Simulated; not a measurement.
## Calculated ⁶⁷Zn nuclear quadrupole resonance for Zn2GeO4

Cell: a COD entry, its atoms then relaxed with PBE in this cell.

```cif
data_Zn2GeO4
_symmetry_space_group_name_H-M 'R-3:H'
_symmetry_Int_Tables_number 148
_cell_length_a 14.2697
_cell_length_b 14.2697
_cell_length_c 9.5813
_cell_angle_alpha 90.000
_cell_angle_beta 90.000
_cell_angle_gamma 120.000
loop_
_atom_site_label
_atom_site_type_symbol
_atom_site_symmetry_multiplicity
_atom_site_Wyckoff_symbol
_atom_site_fract_x
_atom_site_fract_y
_atom_site_fract_z
Zn1 Zn 18 f 0.2163 0.1897 0.5824
Zn7 Zn 18 f 0.5457 0.8553 0.5826
Ge Ge 18 f 0.2151 0.1938 0.2503
O19 O 18 f 0.8755 0.4566 0.4293
O25 O 18 f 0.2109 0.1215 0.4029
O31 O 18 f 0.2142 0.1122 0.7498
O37 O 18 f 0.9953 0.6591 0.5854
```

One atom of each set is listed; the run and its k-mesh use a cell of 42 atoms with edges of 8.84, 8.84, 8.84 Å.

The numbers come from a DFT calculation (r2SCAN, plane waves and PAW, scalar-relativistic, 500 eV cutoff, Γ-centred 3×3×3 k-points, Fermi–Dirac smearing 0.02 eV).

⁶⁷Zn: I = 5/2, Q = 122.0 mb (year-2017 value). Static lattice, zero field.

Q: Predict the zero-field ⁶⁷Zn lines of each site.

A: For I = 5/2 and η = 0 the lines are 3|C_Q|/20 and twice that; η pulls their ratio below 2. At large η the states mix, and weaker lines appear at sums of the main ones; lines under 5 % of the strongest are left out.

```csv
site,atoms,V_zz (10²¹ V/m²),C_Q (MHz),η,line frequencies (MHz)
Zn1,6,2.19,6.46,0.71,"1.39, 1.80, 3.19"
Zn7,6,2.04,6.03,0.83,"1.43, 1.64, 3.07"
```

The largest force is 0.3 eV/Å, so the atoms aren't at the calculated equilibrium and relaxing them would move these values. With these PAW files V_zz is typically within 2 to 3 % of all-electron values, but misses above 10 % occur on Zn.

Run time: the run behind this (42 atoms in its input) took 3.2 min of wall time on one thread of Intel Xeon Platinum 8259CL (Skylake/Cascade Lake), with a peak memory of 2.7 GiB. Command: `dft run input.yaml --threads 1 --pin off --max-ram 3072MiB --backend cpu --events-out ev --progress --plain --runs-dir out`. The host was shared, so the time is rough. The program was a development build.
